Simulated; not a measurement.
The calculation used DFT PBE, scalar-relativistic, plane waves, PAW. All cells share a 420 eV cutoff and Γ-centred k meshes spaced at most about 0.3 Å⁻¹ (about 0.25 or finer for metals, 2π included). Spin is collinear in cells that carry moments; the others ran without spin or lost their moments.

Each guess is relaxed in cell and atoms at zero pressure, on a coarse mesh first where it starts far from rest and then on a converged one. The steps can't lower the symmetry of the start, but it can rise. Energies are static (0 K, no zero-point motion).

Two unrelaxed guesses for Sc3Ge:

A.

```
Sc Ge
1.0
     4.62792    0.00000    0.00000
     0.00000    4.62792    0.00000
     0.00000    0.00000    3.62081
Sc Ge
3 1
Direct
  0.00000 0.00000 0.50000
  0.00000 0.50000 0.00000
  0.50000 0.00000 0.00000
  0.50000 0.50000 0.50000
```

B.

```
Sc Ge
1.0
     4.34497    0.00000    0.00000
     0.00000    4.34497    0.00000
     0.00000    0.00000    4.35116
Sc Ge
3 1
Direct
  0.00000 0.50000 0.50000
  0.50000 0.00000 0.50000
  0.00000 0.00000 0.00000
  0.50000 0.50000 0.50000
```

Question: Which guess leads to the lower structure, and by how much?

Answer: A ends lower, by 0.53 eV/atom. A: P4/mmm at 19.4 Å³/atom → Pm-3m (Cu3Au (L1_2) type) at 20.8 Å³/atom; B: P4/mmm at 20.5 Å³/atom → P4/mmm at 24.3 Å³/atom. Counting Sc atoms around Ge (those within 1.25 times the shortest such distance or 1.15 times the sum of covalent radii), the end of A has Ge 12 and the end of B has Ge 4. End of A. Conventional cell: a = 4.364 Å. Sc has 4 Ge at 3.09 Å and 8 Sc at 3.09 Å; Ge has 12 Sc at 3.09 Å. End of B. Conventional cell: a = 5.496 Å, c = 3.223 Å. Sc on a site of symmetry mmm is surrounded by 2 Ge at 2.75 Å and 6 Sc at 3.19–3.22 Å; Sc on a site of symmetry 4/mmm has 10 Sc at 3.19–3.22 Å; around Ge lie 4 Sc at 2.75 Å and 2 Ge at 3.22 Å.

Ends held by symmetry can be saddle points. The magnetic state reached may not be the lowest. Some types were kept out of the candidates beforehand, so the set may lack a known form.
